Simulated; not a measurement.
# CoC2S2N2: forces, levels, charges and fields

One self-consistent run on CoC2S2N2 (a distorted cell), nothing relaxed, to see the forces and stress that the distortion brings, and the levels of the distorted cell.

All numbers below are computed with an electronic-structure code (DFT, r2SCAN, no spin polarisation, plane waves, PAW).

1 further run of the same task is left out (set aside as unsound or not needed).

### 1 The cell

Cell: a = 3.591 Å, b = 5.469 Å, c = 5.848 Å, α = 75.84°, β = 89.87°, γ = 106.89°. First neighbours, in Å: Co1: 2 N at 1.96 to 1.98, 4 S at 2.43 to 2.57; N2: 1 C at 1.22; N3: 1 C at 1.15; C4: 1 N at 1.22; C5: 1 N at 1.15; S6: 1 C at 1.57; S7: 1 C at 1.57.

As a file:

```
Co N C S
1.0
     0.07128    3.58994    0.01659
     5.19981   -1.69299    0.09033
     1.60515    0.00705   -5.62372
Co N C S
1 2 2 2
Direct
  0.01044 0.98937 0.00597
  0.85402 0.72768 0.81467
  0.15080 0.27538 0.16573
  0.75926 0.51824 0.75859
  0.22998 0.47374 0.21444
  0.61197 0.22854 0.72833
  0.37699 0.74983 0.27432
```

Its first density is an earlier solution for the same cell, read from a checkpoint. A search with spin found a lower state; this run holds spin off, which is a constraint.

### 2 The run

input.yaml

```yaml
crystal:
  lattice:
    - [0.07128, 3.589941, 0.016595]
    - [5.199806, -1.692992, 0.090333]
    - [1.605148, 0.007048, -5.623723]
  atoms:
    - { symbol: Co, position: [0.01044, 0.989374, 0.005966] }
    - { symbol: "N", position: [0.854018, 0.727681, 0.814669] }
    - { symbol: "N", position: [0.150805, 0.275381, 0.165734] }
    - { symbol: C, position: [0.75926, 0.518243, 0.758591] }
    - { symbol: C, position: [0.229981, 0.473736, 0.214438] }
    - { symbol: S, position: [0.61197, 0.228538, 0.728333] }
    - { symbol: S, position: [0.37699, 0.749826, 0.274316] }
kpoints:
  mp_grid: { grid: [5, 4, 3], shift: [0.0, 0.5, 0.5] }
magnetization:
  spin_polarized: false
scf:
  occupations: { method: fermi_dirac }
  lower_state_search: "off"
  max_iter: 200
hamiltonian:
  pseudopotentials: { kind: paw }
  xc: r2scan
basis:
  ecutwfc: 500
  fft_grid_basis: typed
output:
  forces: true
  stress: true
  eigenvalues: true
  populations: true
  elf: true
  write_potential: true
  volumetric_format: npy
  dos:
    e_range: [-12, 8]
    de: 0.05
    projected: { site_lists: { C: [C], Co: [Co], "N": ["N"], S: [S] } }
checkpoint:
  read: saved_state
```

Run with:

```bash
$ dft run input.yaml --threads 1 --pin off --max-ram 2560MiB --backend cpu --events-out ev --progress --plain --runs-dir out
```

The log of the run:

```text
Warning: RAYON_NUM_THREADS=1 ignored (pool sized by the plan → 1); use --threads N
Engine: dft, x86_64-unknown-linux-gnu
Pseudopotentials: kind: paw
Pseudopotential: Co, paw, valence charge 17, recommended cutoff 500 eV (meta_gga), Co.paw
Pseudopotential: N, paw, valence charge 5, recommended cutoff 500 eV (meta_gga), N.paw
Pseudopotential: C, paw, valence charge 4, recommended cutoff 500 eV (meta_gga), C.paw
Pseudopotential: S, paw, valence charge 6, recommended cutoff 500 eV (meta_gga), S.paw
Functional definition: r2SCAN
  parameter k0 = 0.174
  parameter k1 = 0.065
  parameter a1 = 4.9479
  exchange = r2scan_x(k0 = k0, k1 = k1, a1 = a1)
  correlation = r2scan_c
Crystal: 7 atoms, lattice volume = 106.223 Å³
Basis set: ecut = 500 eV, 2705 PW (Γ), exchange–correlation on 108×160×180 points (64 copies of the dense FFT grid, shifted against one another)
Bands: 31, of which v1, the nominal top of the filled ones, is band 24 counted from 1 (23 counted from 0)
Symmetry: 1 space group operations
Space group: P1 (ITA 1), of the structure as read, at distance tolerance 4.7e-5 Å
k-points: 30 of 60 (time reversal used)
Non-local potential: Co, projectors of the file, l = 0: 3, l = 1: 2, l = 2: 3, l = 3: 1
Non-local potential: N, projectors of the file, l = 0: 2, l = 1: 2, l = 2: 1
Non-local potential: C, projectors of the file, l = 0: 2, l = 1: 2, l = 2: 1
Non-local potential: S, projectors of the file, l = 0: 2, l = 1: 2, l = 2: 2
PAW form: soft (Blöchl's): semilocal exchange-correlation on the pseudo side does not see the compensation charge
PAW frozen core: Co, regenerated for the run's functional (the file was generated under x = pbe(κ = 0.804, μ = 0.2195149727645171), c = pbe(β = 0.06672455060314922))
PAW frozen core: N, regenerated for the run's functional (the file was generated under x = pbe(κ = 0.804, μ = 0.2195149727645171), c = pbe(β = 0.06672455060314922))
PAW frozen core: C, regenerated for the run's functional (the file was generated under x = pbe(κ = 0.804, μ = 0.2195149727645171), c = pbe(β = 0.06672455060314922))
PAW frozen core: S, regenerated for the run's functional (the file was generated under x = pbe(κ = 0.804, μ = 0.2195149727645171), c = pbe(β = 0.06672455060314922))
PAW one-centre angular grid: Co, 590 points (default); XC on 160 Gauss nodes
PAW one-centre angular grid: N, 302 points (default); XC on 160 Gauss nodes
PAW one-centre angular grid: C, 302 points (default); XC on 239 of its mesh's 2573 points in the sphere
PAW one-centre angular grid: S, 302 points (default); XC on 160 Gauss nodes
Initial density: read from a saved state, or passed on in memory by an earlier SCF of this step, an earlier step, the calling program or the single point that the run made first
Initial wavefunctions: pseudopotential atomic-orbital guess
Functional: x = r2scan, c = r2scan; τ floored in thin density (d = 2e-4 eV/Å³)
iter 1 solved again at ethr=3.40e-6 eV; its pass at ethr=3.10e-3 eV (dr2=1.60e-3 eV) is discarded
SCF iter   1: F=-8213.990960 eV  HF=-8213.942926 eV  |F-HF|=4.80e-2  |Δ(HF+E_count)|=         —  Δρ=3.68e-3  dr2=1.58e-3  dr2_τ=5.01e-3  ethr=3.40e-6  ⟨swp⟩=3.1  Hψ=6921  notcnv=0
preconditioner: auto → LDOS  [metal: Δε(μ)=0.001 eV  Ē_g=11.086 eV  σ=0.100 eV  W_gap=0.00  n_scr=24 (ndim 8)  ℏωp=22.5 eV  f_vac=0.065  D(μ)=4.60/eV (n_scr^D=40)  β→1.0]
SCF iter   2: F=-8213.992506 eV  HF=-8213.992672 eV  |F-HF|=1.66e-4  |Δ(HF+E_count)|=   4.97e-2  Δρ=1.07e-3  dr2=3.10e-4  dr2_τ=3.58e-5  ethr=3.37e-6  ⟨swp⟩=2.0  Hψ=1980  notcnv=0
SCF iter   3: F=-8213.992459 eV  HF=-8213.992615 eV  |F-HF|=1.56e-4  |Δ(HF+E_count)|=   5.70e-5  Δρ=4.90e-4  dr2=2.05e-4  dr2_τ=1.22e-5  ethr=6.59e-7  ⟨swp⟩=3.0  Hψ=1870  notcnv=0
SCF iter   4: F=-8213.992536 eV  HF=-8213.992616 eV  |F-HF|=8.00e-5  |Δ(HF+E_count)|=   1.37e-6  Δρ=3.09e-4  dr2=9.60e-5  dr2_τ=7.33e-6  ethr=4.35e-7  ⟨swp⟩=1.0  Hψ=1050  notcnv=0
SCF iter   5: F=-8213.992606 eV  HF=-8213.992626 eV  |F-HF|=2.03e-5  |Δ(HF+E_count)|=   9.93e-6  Δρ=1.95e-4  dr2=2.51e-5  dr2_τ=2.03e-6  ethr=2.04e-7  ⟨swp⟩=1.0  Hψ=930  notcnv=0
SCF iter   6: F=-8213.992622 eV  HF=-8213.992623 eV  |F-HF|=8.48e-7  |Δ(HF+E_count)|=   3.11e-6  Δρ=4.74e-5  dr2=1.77e-6  dr2_τ=1.60e-7  ethr=5.34e-8  ⟨swp⟩=1.4  Hψ=1128  notcnv=0
SCF iter   7: F=-8213.992623 eV  HF=-8213.992623 eV  |F-HF|=1.73e-7  |Δ(HF+E_count)|=   2.99e-7  Δρ=1.66e-5  dr2=2.53e-7  dr2_τ=1.46e-8  ethr=3.76e-9  ⟨swp⟩=2.0  Hψ=1422  notcnv=0
SCF iter   8: F=-8213.992623 eV  HF=-8213.992623 eV  |F-HF|=4.46e-10  |Δ(HF+E_count)|=   1.38e-8  Δρ=3.46e-6  dr2=6.36e-9  dr2_τ=1.48e-9  ethr=2.13e-10  ⟨swp⟩=9.0  Hψ=6283  notcnv=0
SCF 1 converged in 8 iterations: F = -8213.992623 eV  dr2 = 6.36e-9
SCF converged after 8 iterations
Free energy (F): -8213.992623 eV
Harris-Foulkes:  -8213.992623 eV  (|F-HF|=4.46e-10)
Internal energy: -8213.849554 eV  (E = F + TS)
E sigma→0 (E₀):  -8213.921088 eV
Entropy (-TS):   -0.143070 eV (-20.439 meV/atom)
Fermi energy:    5.641096 eV
--- Per-component energies (eV) ---
  E_band       = -591.787786
  E_kinetic    = 1096.237397
  E_local      = -6181.671203  (includes V_loc(G=0)·N_el)
  E_nonlocal   = 668.557011
  E_hartree    = 2531.686399
  E_xc         = -545.395049
  E_vxc        = -706.666379  (∫ρ·V_xc dr)
  E_paw        = -3204.657141  (= ΣΔE_a)
  E_vpaw       = -572.953405  (= ΣTr[D̂ρ^β])
  E_aug_tail   = 0.000088  (compensation charges beyond the density's cutoff)
  E_vtau       = 41.333514  (kinetic-family band-sum trace: ∫τ·v_τ [+ j·A + Jᵃ·Aᵃ] dr)
  E_ewald      = -2577.983639
  E_core_change = -0.623416  (= ΣΔE_core)
  E_smearing   = -0.143070  (= −TS)
  E_closure    = -0.000000  (closes the sum)
  Σ components = -8213.992623   (vs F -8213.992623, Δ=0.00e0)
--- Forces (eV/Å), atoms counted from 1 ---
  atom   1  Co     0.12395568    -0.27868173     0.40349844
  atom   2  N     -3.24799984     0.37068350     0.54312381
  atom   3  N     -3.76902311    -0.17296736     0.88735516
  atom   4  C      6.77970457    -0.14712093    -2.12788169
  atom   5  C     -0.33345367     0.22204756     0.21612773
  atom   6  S     -2.74381239     0.12556329    -0.06884264
  atom   7  S      3.19060291    -0.11952774     0.14662553
  max |Σ_I F_I| component: 2.59e-5 eV/Å
--- Stress (GPa, compression-positive) ---
        1.437387      -0.900540       0.670254
       -0.900565      -2.304993       0.536694
        0.670348       0.536678      -3.237333
  P = ⅓ Tr σ = -1.3683 GPa (-13.683 kbar)
--- Band table (eV; the first three rows and the last of 30) ---
  k-point 0: bands = ["-93.0186", "-55.2453", "-54.7598", "-54.6515", "-15.0246", "-14.0348", "-11.1337", "-10.8589", "-4.2429", "-3.4865", "-1.8593", "-1.1998", "-0.7842", "-0.4051", "0.5742", "0.6412", "2.2628", "2.4993", "2.7557", "2.8587", "3.8856", "4.0690", "4.1378", "5.7389", "6.1802", "8.1907", "9.0432", "9.9750", "10.2963", "10.7900", "11.1727"]
  k-point 1: bands = ["-93.0186", "-55.2453", "-54.7598", "-54.6515", "-14.9996", "-14.0602", "-11.1848", "-10.8298", "-4.2318", "-3.4683", "-1.5511", "-0.9057", "-0.7087", "-0.3061", "-0.1971", "0.5039", "1.9189", "2.4424", "2.7400", "2.8744", "3.9928", "4.0513", "4.1523", "5.8278", "6.3787", "8.6187", "9.4331", "10.0602", "10.2875", "10.4775", "11.2432"]
  k-point 2: bands = ["-93.0186", "-55.2453", "-54.7598", "-54.6515", "-15.0228", "-14.0359", "-11.0843", "-10.9193", "-4.2479", "-3.4193", "-1.9148", "-1.1167", "-0.7270", "-0.4092", "0.6187", "0.6636", "1.8297", "2.4011", "2.7202", "2.8558", "3.9859", "4.1128", "4.1933", "5.7970", "6.3583", "8.3285", "8.9708", "9.9747", "10.3710", "10.6759", "11.0979"]
  k-point 29: bands = ["-93.0185", "-55.2452", "-54.7602", "-54.6527", "-14.8812", "-13.9850", "-10.9132", "-10.7804", "-3.7581", "-3.0432", "-1.9418", "-1.3772", "-1.1377", "-0.9480", "-0.4521", "0.2960", "1.4517", "1.7127", "2.2048", "2.7562", "3.9383", "3.9878", "4.4425", "5.6427", "6.1526", "8.5756", "8.8357", "9.0424", "9.7337", "11.4601", "11.8472"]
--- Löwdin populations: 7 sites ---
  site symbol       q [e]
     0     Co     16.2208
     1      N      5.3369
     2      N      5.2830
     3      C      3.9862
     4      C      3.9579
     5      S      5.8822
     6      S      5.8998
  spilling = 0.009217 (of n_electrons = 47.000000)
```

It took 21 s on 1 thread of AMD EPYC 9R14 (Zen 4), shared host; peak memory 0.61 GiB.

### 3 How far from equilibrium

Sizes of the largest forces and where they point against the nearest neighbour:

```csv
atom,force (eV/Å),nearest,distance (Å),direction
C4,7.107,N2,1.22,towards it
N3,3.876,C5,1.15,away from it
N2,3.314,C4,1.22,towards it
S7,3.196,C5,1.57,away from it
S6,2.748,C4,1.57,away from it
Co1,0.506,N3,1.96,across
C5,0.455,N3,1.15,towards it
```

Diagonalising the stress gives -3.68, -2.13, 1.70 GPa, so P = -1.37 GPa (positive in compression).

### 4 States by energy

Counts of states in windows (eV from the Fermi level; tetrahedra), total and projected:

```csv
from,to,total,C p,Co d,N p,S p
-8.0,-7.0,3.49,0.72,0.14,1.06,0.91
-7.0,-6.0,4.58,1.32,0.18,1.66,0.90
-6.0,-5.0,3.69,1.50,0.12,0.98,1.00
-5.0,-4.0,1.24,0.14,0.16,0.42,0.47
-4.0,-3.0,4.37,0.12,0.93,1.30,1.86
-3.0,-2.0,2.60,0.07,0.54,0.62,1.31
-2.0,-1.0,6.00,0.24,4.83,0.28,0.55
-1.0,0.0,0.53,0.01,0.35,0.06,0.08
0.0,1.0,3.48,0.10,2.19,0.39,0.54
1.0,2.0,0.00,0.00,0.00,0.00,0.00
2.0,3.0,1.56,0.58,0.05,0.44,0.15
3.0,4.0,4.11,1.56,0.17,1.12,0.53
4.0,5.0,2.39,0.88,0.06,0.60,0.37
```

### 5 Atomic charges

By element, from the tables in the log (a charge is positive for electrons lost): Löwdin charges also hold the electrons that the projection spills.

```csv
element,atoms,Löwdin charge (e)
Co,1,+0.78
N,2,-0.34 to -0.28
C,2,+0.01 to +0.04
S,2,+0.10 to +0.12
```

The Löwdin projection spills 0.9 % of the electrons and depends on the orbitals chosen; where it disagrees with Bader's partition, neither is an observable.

### 6 Real-space fields

Maps in the plane spanned by a and b at height 0.759 along c (axes of the input's cell), one cell: a runs left to right (11 points from zero), b bottom to top (17 points), 107° apart. Near the nuclei they are pseudo-fields.

Valence density. Ten steps from '0' (0.02 e/Å³) to '9' (3.14 e/Å³), finer at the low end (step k begins (100^(k/10) - 1)/99 of the way up):
```
43211112234
64310012466
85310014689
85310025899
75200136899
74200247999
63100257998
53001368887
42001468987
31012578986
31124678875
32235777775
32246764775
32357766775
32356777754
22345666543
32233443323
```

ELF. Ten even steps from '0' (0.01) to '9' (0.91):
```
53000100025
97300001689
98500016999
88500048866
87400158856
86200268999
85100378768
74000465006
61001576357
40002589997
30014689986
40047853577
40179810598
20289923998
10279978994
00158888841
10014554100
```

Atoms within 0.2 Å of the plane, in fractions of a and b: C at (0.76, 0.52), S at (0.61, 0.23).

Scans along the contacts give these minima of the density:

```csv
contact,length (Å),minimum at (fraction),density (e/Å³),ELF
N3–C5,1.145,none clear,–,–
S6–C4,1.572,none clear,–,–
Co1–N3,1.958,deep in a PAW sphere,–,–
```

```
fraction  N3–C5  S6–C4  Co1–N3
     0.2   4.31  0.611    12.9
     0.3   4.32   1.18    3.01
     0.4   3.99   1.57   0.861
     0.5   3.61   1.78   0.632
     0.6   3.27   1.97   0.998
     0.7   2.91   2.14    1.91
     0.8   2.47   2.13    3.32
```

(Smooth valence density in e/Å³ at fractions of each contact.)

### 7 Summary of results

| quantity | value |
| --- | --- |
| above the lowest state of the earlier search | about 99 meV/atom |
| largest force | 7.107 eV/Å on C4 |
| pressure | -1.4 GPa |
| character | metal |
| density of states, mean within 0.25 eV of the Fermi level | 4.2 per eV per cell |

In words: With spin held off this is not the lowest state, so what follows is not the ground state's. The cell is metallic; within 0.25 eV of the Fermi level the density of states averages 4.2 per eV per cell, mostly Co d (64 %) and S p (16 %), but it varies sharply: 8.8 at the Fermi level itself, on this mesh. Forces reach 7.1 eV/Å, so the geometry is far from rest and the levels are not those of the relaxed cell. The pressure of -1.4 GPa says the cell is too large, and unequal principal stresses would change its shape. The atoms are not at rest: the largest force, 7.11 eV/Å, acts on C4. The geometry is far from any minimum; its shortest contact is 1.15 Å.

Caveats: an odd count of electrons without spin polarisation forces a partly filled band; the k mesh is coarse for a cell without a gap.
